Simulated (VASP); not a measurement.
Runs of VASP 6.6.1 on CaSe. All rows change the cell; the cell of one of them follows. The structure is tetragonal, space group I-4m2 (No. 119). Conventional cell: a = 4.908 Å, b = 4.908 Å, c = 5.697 Å, α = 90.00°, β = 90.00°, γ = 90.00°. Ca (site symmetry -4m2) is surrounded by 4 Se at 2.84 Å. Around Se (site symmetry -4m2) lie 4 Ca at 2.84 Å. The cell was built by a generator and needn't be a form met in nature.

```tsv
level	cell	k mesh	smearing	exchange at q = 0	grid for exact exchange (PRECFOCK)	screening parameter	mesh quality	gap on the mesh (eV)	pressure (GPa)
r2SCAN	epitaxial_xy strain +5.8%	6 × 6 × 6	gaussian 0.01 eV	-	-	-	not flagged	3.50	(a)
r2SCAN	hydrostatic strain -2.7%	6 × 6 × 6	gaussian 0.01 eV	-	-	-	not flagged	3.90	3.7
PBE	epitaxial_111 strain -2.6%	6 × 6 × 6	fermi-dirac 0.02 eV	-	-	-	not flagged	3.15	(b)
HSE06	epitaxial_111 strain -2.6%	4 × 4 × 4	gaussian 0.01 eV	truncated	Normal	0.2079 1/A	coarse	4.03	1.2
```

Alike in all rows: task single point; potentials or basis VASP PAW PBE potentials, release 64 (Ca_sv, Se); no spin polarisation; cutoff (eV) 520.

Task: Estimate the missing entries.

Result: (a) 0.3; (b) 1.4.

Caveats: some runs use coarse meshes; the PAW data sets were made with another functional, which shifts forces and pressure a little (some runs).

A k mesh can miss the band edges, and the runs leave out spin-orbit coupling on Se.

Wall time of the runs with 2 atoms in the input: PBE single point, 52 s; r2SCAN single point (2 runs), 2 to 3.3 min each; HSE06 single point, 27 min. They ran on one MPI rank of Intel Xeon Platinum 8375C (Ice Lake). Launch command: `mpirun -np 1 vasp_std > vasp.out`. This isn't a like-for-like benchmark. The hosts were shared with other jobs.
